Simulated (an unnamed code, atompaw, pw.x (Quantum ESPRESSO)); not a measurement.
W: does the PAW (atompaw) potential hold in the solid?

- Element: tungsten
- Generator: atompaw 4.2.0.5
- Type: PAW
- Functional: PBEsol
- Relativity: scalar-relativistic
- Frozen core: [Kr] 4d10 4f14
- Valence charge: 14
- Reference configuration: 5s2 5p6 5d4 6s1 6p1
- Partial waves: 5s (bound): rc 1.40 bohr; 6s (bound): rc 2.30 bohr; 5p (bound): rc 1.60 bohr; 6p (bound): rc 2.30 bohr; 5d (bound): rc 2.30 bohr; 5d channel at 1.3 Ry: rc 2.30 bohr
- Local potential: bessel scheme, radius 1.85 bohr
- Core correction: smooth core density matched at 1.40 bohr
- Augmentation charge: sinc compensation charge, radius 2.20 bohr; PAW radius 2.30 bohr; waves and projectors: custom polynom vanderbiltortho

Crystal test: fcc W in pw.x 7.5, no spin, 14³ k-points, Fermi–Dirac smearing 0.01 Ry, cutoffs 60/600 Ry. The reference is all-electron LAPW (unnamed code) with the same functional, mesh and smearing; V0 and B0 come from Birch–Murnaghan fits to the pressures at five volumes. Errors are pseudo minus all-electron; Δ is the rms difference of the E(V) curves that follow from these fits, minima aligned, over ±6 % about the mean V0. Mesh and smearing are coarse, so the numbers serve the comparison and aren't converged zero-temperature values; the lattice is a test structure that the element need not adopt.

All-electron: a0 = 4.000 Å (V0 = 16.00 Å³/atom), B0 = 298.8 GPa.

Q: How far does the potential miss the all-electron equation of state?

A: mean pressure error (GPa): -0.60; a0 (Å): 3.998; a0 error (%): -0.07; B0 error (%): +0.7; Δ (meV/atom): 2.1.

```csv
V (Å³/atom),P all-electron (GPa),P pseudo (GPa)
15.195,17.15,16.52
15.595,8.12,7.51
15.995,0.14,-0.44
16.395,-6.90,-7.50
16.795,-13.11,-13.69
```

Q: At the middle volume, how do free energy and pressure move when the wave cutoff is lowered (ecutrho held at 600 Ry)?

A:

```
cutoff (Ry)  shift of F (meV/atom)  shift of P (GPa)
         27                 +160.1             -4.55
         36                  +69.5             -1.67
         48                   +8.8             -0.61
```

Input at the middle volume:

```
&control
  calculation='scf', prefix='x', pseudo_dir='./', outdir='./tmp', tstress=.true., disk_io='low'
/
&system
  ibrav=0, nat=1, ntyp=1, ecutwfc=60, ecutrho=600, nbnd=15,
  occupations='smearing', smearing='fd', degauss=0.01
/
&electrons
  conv_thr=1e-09, mixing_beta=0.4, electron_maxstep=70
/
ATOMIC_SPECIES
W 1.0 W.UPF
CELL_PARAMETERS angstrom
  0.00000000 1.99979164 1.99979164
  1.99979164 0.00000000 1.99979164
  1.99979164 1.99979164 0.00000000
ATOMIC_POSITIONS crystal
W 0.0000 0.0000 0.0000
K_POINTS automatic
14 14 14 0 0 0
```

```bash
pw.x < W.scf.in > W.scf.out
```

Lines of the output:

```
Message from routine setup:
     using ibrav=0 with symmetry is DISCOURAGED, use correct ibrav instead
     lattice parameter (alat)  =       5.3444  a.u.
     unit-cell volume          =     107.9396 (a.u.)^3
     number of electrons       =        14.00
     number of Kohn-Sham states=           15
     kinetic-energy cutoff     =      60.0000  Ry
     charge density cutoff     =     600.0000  Ry
     scf convergence threshold =      1.0E-09
     Exchange-correlation= SLA PW PSX PSC
     number of k points=   104  Fermi-Dirac smearing, width (Ry)=  0.0100
     iteration #  1     ecut=    60.00 Ry     beta= 0.40
     total energy              =    -750.78237132 Ry
     estimated scf accuracy    <       0.08001670 Ry
     iteration #  2     ecut=    60.00 Ry     beta= 0.40
     total energy              =    -750.78303768 Ry
     estimated scf accuracy    <       0.01073593 Ry
     iteration #  3     ecut=    60.00 Ry     beta= 0.40
     total energy              =    -750.78443115 Ry
     estimated scf accuracy    <       0.00027160 Ry
     iteration #  4     ecut=    60.00 Ry     beta= 0.40
     total energy              =    -750.78448597 Ry
     estimated scf accuracy    <       0.00001303 Ry
     iteration #  5     ecut=    60.00 Ry     beta= 0.40
     total energy              =    -750.78448806 Ry
     estimated scf accuracy    <       0.00000223 Ry
     iteration #  6     ecut=    60.00 Ry     beta= 0.40
     total energy              =    -750.78448837 Ry
     estimated scf accuracy    <          3.9E-09 Ry
     iteration #  7     ecut=    60.00 Ry     beta= 0.40
     the Fermi energy is    20.9858 ev
!    total energy              =    -750.78448838 Ry
     estimated scf accuracy    <          8.6E-10 Ry
     smearing contrib. (-TS)   =      -0.00511299 Ry
     The total energy is F=E-TS. E is the sum of the following terms:
     one-electron contribution =     -10.74592637 Ry
     hartree contribution      =      19.51991424 Ry
     xc contribution           =     -21.38973544 Ry
     ewald contribution        =    -118.89640834 Ry
     one-center paw contrib.   =    -619.26721947 Ry
     convergence has been achieved in   7 iterations
          total   stress  (Ry/bohr**3)                   (kbar)     P=       -4.41
```

The run at the middle volume (104 k-points, 7 iterations) took about 22 s on one core of a shared host (Intel(R) Xeon(R) Platinum 8488C, 96 threads, 744 GiB, load 48).
